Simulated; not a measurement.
**Structure optimisation: rhenium, diamond**

Computed with DFT, PBEsol, plane waves (420 eV) with PAW, scalar-relativistic. (PAW data from PBE, frozen cores regenerated.)

k-point mesh 10×10×10, Fermi-Dirac smearing 0.1 eV, no spin polarisation. Cell and atoms relax.

Starting structure:

```yaml
crystal:
  lattice:
    - [0.0, 2.7082441576, 2.7082441576]
    - [2.7082441576, 0.0, 2.7082441576]
    - [2.7082441576, 2.7082441576, 0.0]
  atoms:
    - { symbol: Re, position: [0.125, 0.125, 0.125] }
    - { symbol: Re, position: [0.875, 0.875, 0.875] }
hamiltonian:
  xc: pbesol
  pseudopotentials:
    kind: paw
    paw:
      Re: "pseudopotentials/Re.paw"
basis:
  ecutwfc: 420
  fft_grid_basis: typed
kpoints:
  mp_grid: { grid: [10, 10, 10], shift: [0, 0, 0] }
magnetization:
  spin_polarized: false
scf:
  occupations: { method: fermi_dirac, width: 0.1 }
relax:
  max_steps: 60
  f_tol: 0.01
  cell: {}
```

Q: What cell does the relaxation end in?

A: Fd-3m with a = 5.595 Å; 21.89 Å³ per atom against 19.86 at the start (10.2 %).

Q: How much energy does the relaxation gain?

A: 132.8 meV per atom.

Path of the relaxation (the plane waves are chosen anew near the end, which can shift the energy a little):

```csv
step,E − E(final) (meV/atom),V (Å³/atom),P (GPa),max force (eV/Å)
0,132.78,19.864,22.80,0.000
1,28.47,22.913,-7.99,0.000
2,2.02,22.035,-1.25,0.000
3,1.36,21.894,-0.03,0.000
4,0.00,21.894,-0.01,0.000
```

The PBEsol relaxation behind this (2 atoms in its input) took 4 s (wall time) on 2 threads of Intel Xeon 6975P-C (Granite Rapids). The host was shared with other jobs. The program was a development build.
